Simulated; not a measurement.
Input and output of a field-response calculation (clamped ions) on Zn2TeS as one 4-atom ordering (P-4m2) on the zincblende lattice (r2SCAN). The geometry is the r2SCAN minimum.

The input:
```yaml
crystal:
  lattice:
    - [4.0824694025, 0.0, 0.0]
    - [0.0, 4.0824694025, 0.0]
    - [0.0, 0.0, 5.7243019652]
  atoms:
    - { symbol: S, position: [0.0, 0.0, 0.0] }
    - { symbol: Zn, position: [0.0, 0.5, 0.7813421489] }
    - { symbol: Te, position: [0.5, 0.5, 0.5] }
    - { symbol: Zn, position: [0.5, 0.0, 0.2186578511] }
kpoints:
  mp_grid: { grid: [6, 6, 4] }
hamiltonian:
  xc: r2scan
scf:
  occupations: { method: fixed }
dielectric: {}
```

Run as `dft run input.yaml --threads 2 --pin off --max-ram 2211MiB --backend cpu --events-out ev --progress --plain --runs-dir out`.

What the program printed (shortened):
```
Functional definition: r2SCAN
Crystal: 4 atoms, lattice volume = 95.404 Å³
Basis set: ecut = 500 eV, 2461 PW (Γ)
Bands: 28, of which v1, the nominal top of the filled ones, is band 23 counted from 1 (22 counted from 0)
Symmetry: 8 space group operations
k-points: 56 of 144 (irreducible under 2 space group operations, time reversal used)
SCF converged after 10 iterations
Free energy (F): -14554.805990 eV
Fermi energy:    6.562050 eV
--- Dielectric response (ions clamped): 3 representative field directions + reference, inside a basis on a mesh of 384 k-points ---
  ε∞ (high-frequency dielectric tensor):
        6.735936     0.000000     0.000000
        0.000000     6.735936     0.000000
        0.000000     0.000000     6.709878
  Born effective charges Z* (e; rows j = field, columns β = displacement):
    site 0:
        -2.50565    0.00000    0.00000
         0.00000   -2.50565    0.00000
         0.00000    0.00000   -2.15669
    site 1:
         2.00797    0.00000    0.00000
         0.00000    2.08871    0.00000
         0.00000    0.00000    2.05230
    site 2:
        -1.59103    0.00000    0.00000
         0.00000   -1.59103    0.00000
         0.00000    0.00000   -1.94792
    site 3:
         2.08871    0.00000    0.00000
         0.00000    2.00797    0.00000
         0.00000    0.00000    2.05230
  ε∞ is read to err by 2.8e-2, Z* by 2.0e-2 e
```

The clamped-ion dielectric constant comes out as 6.74 along x and y, 6.71 along z. Born charges, averaged over directions: S -2.39, Zn +2.05, Te -1.71 e.

Values at 0 K without nuclear motion; spin polarisation is off, and the phase may be a hypothetical one.

Run times: 4 timed runs behind this (inputs of 4 atoms) took 4.1 to 71 s of wall time each, on 2 threads (processor not recorded). Among them: r2SCAN relaxation, 16 s. The program was a development build.
